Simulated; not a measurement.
## Levels of theory for KInS2 (ordering on rocksalt)

All numbers come from an electronic-structure code. Note: simulated data, non-magnetic, for a generated structure that need not be the stable one.

Structure: an ordered 4-atom cell of KInS2 on the rocksalt lattice (R-3m), at its r2SCAN minimum. The symmetry is R-3m (No. 166, trigonal); conventional cell a = 3.900 Å, c = 21.856 Å, 23.99 Å³ an atom. K is surrounded by 6 S at 3.16 Å; In is surrounded by 6 S at 2.67 Å; S is surrounded by 3 In at 2.67 Å and 3 K at 3.16 Å.

```cif
data_structure
_symmetry_space_group_name_H-M 'P 1'
_symmetry_Int_Tables_number 1
_cell_length_a 7.6255
_cell_length_b 7.6255
_cell_length_c 7.6255
_cell_angle_alpha 29.633
_cell_angle_beta 29.633
_cell_angle_gamma 29.633
_cell_volume 95.97
loop_
_atom_site_label
_atom_site_type_symbol
_atom_site_fract_x
_atom_site_fract_y
_atom_site_fract_z
_atom_site_occupancy
K1 K 0.00000 0.00000 0.00000 1
In1 In 0.50000 0.50000 0.50000 1
S1 S 0.23195 0.23195 0.23195 1
S2 S 0.76805 0.76805 0.76805 1
```

Relaxed lattice by functional, symmetry kept:
```json
{"functional": "PBE", "k mesh": "6×6×6", "a (Å)": "3.942", "c (Å)": "21.988", "volume (Å³/atom)": "24.66"}
{"functional": "r2SCAN", "k mesh": "8×8×8", "a (Å)": "3.900", "c (Å)": "21.856", "volume (Å³/atom)": "23.99"}
{"functional": "PBEsol", "k mesh": "8×8×8", "a (Å)": "3.876", "c (Å)": "21.663", "volume (Å³/atom)": "23.49"}
```

Gaps on the r2SCAN cell, each the least over its mesh and the special points:

| level | k mesh | gap (eV) | kind | edges | least direct gap (eV) | rough cost |
| --- | --- | --- | --- | --- | --- | --- |
| LDA | 8×8×8 | 1.68 | indirect | (0.062, 0.216, 0.216) → Γ | 1.86 | 14 core-seconds |
| PBE+SOC | 8×8×8 | 1.97 | indirect | (0.062, 0.216, 0.216) → Γ | 2.13 | 70 core-seconds |
| r2SCAN | 8×8×8 | 2.50 | indirect | (0.062, 0.216, 0.216) → Γ | 2.68 | 22 core-seconds |

Wave cutoffs: 420 eV, 500 eV (r2SCAN).
Points off the special ones are mesh points or PBE's searched band edges, reused at the other levels. PBE's own run along the path (1.98 eV) came before the search for the edges and missed one, so it isn't listed.
Costs come from shared machines and give only the order. The runs had 2 threads of Intel(R) Xeon(R) Platinum 8259CL CPU @ 2.50GHz (Skylake/Cascade Lake), with other jobs on the host.

With r2SCAN the valence top lies at k = (0.062, 0.216, 0.216) and the conduction bottom at Γ, 2.50 eV higher; the smallest vertical gap, at Γ, is 2.68 eV.

All these functionals give a gap of the same kind, indirect.

Only the levels marked +SOC include spin-orbit coupling.

Coordinates of k points refer to the reciprocal vectors of the primitive cell of the runs.
